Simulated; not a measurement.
# SnW4 and its competing phases

The calculation used an electronic-structure code, DFT PBE, scalar-relativistic, plane waves, PAW. All cells share a 420 eV cutoff and Γ-centred k meshes spaced at most about 0.3 Å⁻¹ (about 0.25 or finer for metals, 2π included). No spin polarisation.

The zero of energy is the elements' standard structures at the same level; no fitted shifts are applied. The references include grey tin.

These are static total energies at zero pressure. These runs have no spin–orbit coupling, which can matter for W.

The only competitors are the elements: no database compound of this system was among the rivals.

The candidate was reached from: SnI4 type (P-43m).

```xyz
5
Lattice="4.8128 0.0000 0.0000 0.0000 4.8128 0.0000 0.0000 0.0000 4.8128" Properties=species:S:1:pos:R:3 pbc="T T T"
Sn    0.0000    0.0000    0.0000
W     1.5244    1.5244    1.5244
W     3.2884    3.2884    1.5244
W     1.5244    3.2884    3.2884
W     3.2884    1.5244    3.2884
```

Q: Where does it stand against these competitors?

A: Not stable. Its formation energy is 1.739 eV/atom. The lowest competing mixture at this composition is this:

```json
{"phase": "Sn", "space group": "-", "source": "element", "share of atoms": "0.2000", "ΔE_f (eV/atom)": "0.000"}
{"phase": "W", "space group": "-", "source": "element", "share of atoms": "0.8000", "ΔE_f (eV/atom)": "0.000"}
```

The mixture lies at 0.000 eV/atom, and the candidate lies 1.74 eV/atom above it. The candidate matches no cell in the subsets of the Crystallography Open Database and the Materials Project at hand. A phase this far over the hull is unlikely to be made.
